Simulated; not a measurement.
# In2Pt (Fm-3m): equation of state with a fit

A script is to give an equation of state with a fit; the system is In2Pt (Fm-3m).

All numbers are computed with the Python package of the program. Level of theory: DFT PBEsol, plane waves, PAW.

### 1 The structure

The structure is cubic, space group Fm-3m (No. 225). The conventional cell has a = 6.364 Å, b = 6.364 Å, c = 6.364 Å, α = 90.00°, β = 90.00°, γ = 90.00°. In (site symmetry -43m) is surrounded by 4 Pt at 2.76 Å. Around Pt (site symmetry m-3m) lie 8 In at 2.76 Å.

The script holds or builds the structure itself.

### 2 Script

Contents of in2pt_eos.py:

```python
from dataclasses import dataclass
import logging
import sys

import dft
import numpy as np
from pymatgen.analysis.eos import EOS

logging.basicConfig(stream=sys.stdout, format="%(name)s: %(message)s")
log = logging.getLogger("in2pt")
log.setLevel(logging.INFO)


@dataclass
class Options:
    smearing: str = "Fermi-Dirac"
    cutoff_ev: int = 450
    kmesh: tuple[int, ...] = (6, 6, 6)


cfg = Options()

VECTORS = np.array([
    [0.0, 3.182, 3.182],
    [3.182, 0.0, 3.182],
    [3.182, 3.182, 0.0],
])
SITES = [
    ("In", (0.25, 0.25, 0.25)),
    ("In", (0.75, 0.75, 0.75)),
    ("Pt", (0.0, 0.0, 0.0)),
]


def crystal_on(cell):
    crystal = dft.Crystal(lattice=dft.Lattice.of(cell))
    for symbol, position in SITES:
        crystal = crystal.atom(symbol, position)
    return crystal


def main() -> None:
    volumes, energies, pressures = [], [], []
    for scale in np.linspace(0.92, 1.08, 7):
        cell = VECTORS * scale ** (1 / 3)
        calculation = (
            crystal_on(cell).calculation()
            .functional(dft.Functional.PBESOL)
            .occupations(cfg.smearing)
            .basis(cfg.cutoff_ev)
            .pseudopotentials("paw")
            .kpoints(*cfg.kmesh)
            .stress()
        )
        rep = calculation.run(threads=1, pin="off").report
        volumes.append(abs(np.linalg.det(cell)) / len(SITES))
        energies.append(rep["free_energy_ev"] / len(SITES))
        pressures.append(np.trace(rep["stress_gpa"]) / 3)
        log.info(f"V = {volumes[-1]:8.4f} A^3/atom  F = {energies[-1]:.5f} eV/atom  P = {pressures[-1]:8.3f} GPa")

    for form in ["vinet", "pourier_tarantola", "birch_murnaghan"]:
        fit = EOS(eos_name=form).fit(volumes, energies)
        log.info(f"{form:18s} V0 {fit.v0:8.4f} A^3/atom  B0 {fit.b0_GPa:7.1f} GPa  B1 {fit.b1:5.2f}")


if __name__ == "__main__":
    main()
```

### 3 The calls as engine input

The package turns the script's settings into the engine's input (first run):

```yaml
crystal:
  lattice:
    - [0.0, 3.0947776450283997, 3.0947776450283997]
    - [3.0947776450283997, 0.0, 3.0947776450283997]
    - [3.0947776450283997, 3.0947776450283997, 0.0]
  atoms:
    - { symbol: In, position: [0.25, 0.25, 0.25] }
    - { symbol: In, position: [0.75, 0.75, 0.75] }
    - { symbol: Pt, position: [0.0, 0.0, 0.0] }
basis:
  ecutwfc: 450.0
kpoints:
  mp_grid:
    grid: [6, 6, 6]
hamiltonian:
  xc: pbesol
  pseudopotentials:
    kind: paw
scf:
  occupations:
    method: fermi_dirac
output:
  stress: true
```

### 4 Running it

Run with:

```
$ python in2pt_eos.py
```

The log of the run:

```text
in2pt: V =  19.7605 A^3/atom  F = -7811.97048 eV/atom  P =   11.914 GPa
in2pt: V =  20.3332 A^3/atom  F = -7812.00490 eV/atom  P =    7.465 GPa
in2pt: V =  20.9060 A^3/atom  F = -7812.02468 eV/atom  P =    3.697 GPa
in2pt: V =  21.4788 A^3/atom  F = -7812.03201 eV/atom  P =    0.504 GPa
in2pt: V =  22.0515 A^3/atom  F = -7812.02886 eV/atom  P =   -2.196 GPa
in2pt: V =  22.6243 A^3/atom  F = -7812.01681 eV/atom  P =   -4.477 GPa
in2pt: V =  23.1971 A^3/atom  F = -7811.99728 eV/atom  P =   -6.396 GPa
in2pt: vinet              V0  21.5785 A^3/atom  B0   107.4 GPa  B1  5.32
in2pt: pourier_tarantola  V0  21.5779 A^3/atom  B0   107.7 GPa  B1  5.36
in2pt: birch_murnaghan    V0  21.5787 A^3/atom  B0   107.2 GPa  B1  5.30
```

It took 12 s on 1 thread of Arm Neoverse V2, shared host; peak memory 0.5 GiB.

### 5 Inputs of later runs

The engine's inputs for some of the other runs:

Run 2, against run 1:

```diff
@@ -3,3 +3,3 @@
-    - [0.0, 3.0947776450283997, 3.0947776450283997]
-    - [3.0947776450283997, 0.0, 3.0947776450283997]
-    - [3.0947776450283997, 3.0947776450283997, 0.0]
+    - [0.0, 3.1243945416673187, 3.1243945416673187]
+    - [3.1243945416673187, 0.0, 3.1243945416673187]
+    - [3.1243945416673187, 3.1243945416673187, 0.0]
```

Run 3, against run 1:

```diff
@@ -3,3 +3,3 @@
-    - [0.0, 3.0947776450283997, 3.0947776450283997]
-    - [3.0947776450283997, 0.0, 3.0947776450283997]
-    - [3.0947776450283997, 3.0947776450283997, 0.0]
+    - [0.0, 3.1534603460318453, 3.1534603460318453]
+    - [3.1534603460318453, 0.0, 3.1534603460318453]
+    - [3.1534603460318453, 3.1534603460318453, 0.0]
```

Run 4, against run 1:

```diff
@@ -3,3 +3,3 @@
-    - [0.0, 3.0947776450283997, 3.0947776450283997]
-    - [3.0947776450283997, 0.0, 3.0947776450283997]
-    - [3.0947776450283997, 3.0947776450283997, 0.0]
+    - [0.0, 3.182, 3.182]
+    - [3.182, 0.0, 3.182]
+    - [3.182, 3.182, 0.0]
```

Lines on the test bed's own set-up are left out of the output.

### 6 The engine's runs

From the records of these 7 runs:

```csv
run,volume (Å³/atom),energy from run 4 (meV/atom),pressure (GPa),SCF cycles,CPU time (s)
1,19.760,61.53,11.91,6,1.4
2,20.333,27.11,7.47,6,1.2
3,20.906,7.34,3.70,6,1.4
4,21.479,0.00,0.50,6,1.4
5,22.052,3.16,-2.20,6,1.4
6,22.624,15.20,-4.48,6,1.4
7,23.197,34.73,-6.40,6,1.4
```

Energies are free energies F = E - TS of the smeared occupations. 

### 7 Summary of results

| quantity | value |
| --- | --- |
| runs compared | 7 |
| range of energy | 61.53 meV/atom |
| lowest point, volume (Å³/atom) | 21.479 |
| equilibrium volume (fit) | 21.58 Å³/atom |
| bulk modulus (fit) | 107 GPa |

In words: A third-order Birch-Murnaghan fit through the 7 points has its minimum at 21.58 Å³ an atom, 0.5 % above the typed cell, with a bulk modulus of 107 GPa and dB/dP = 5.3. From that minimum the energy rises by 61.7 meV an atom on the compressed side and 34.9 meV on the expanded side. Caveats:
- For a metal this k-point mesh is coarse: on a finer one energies can move by several to tens of meV an atom and pressures by half a GPa or more, differences at one mesh by less.
- Pressure is positive in compression.
- Spin-orbit coupling, which matters for elements this heavy, is left out.
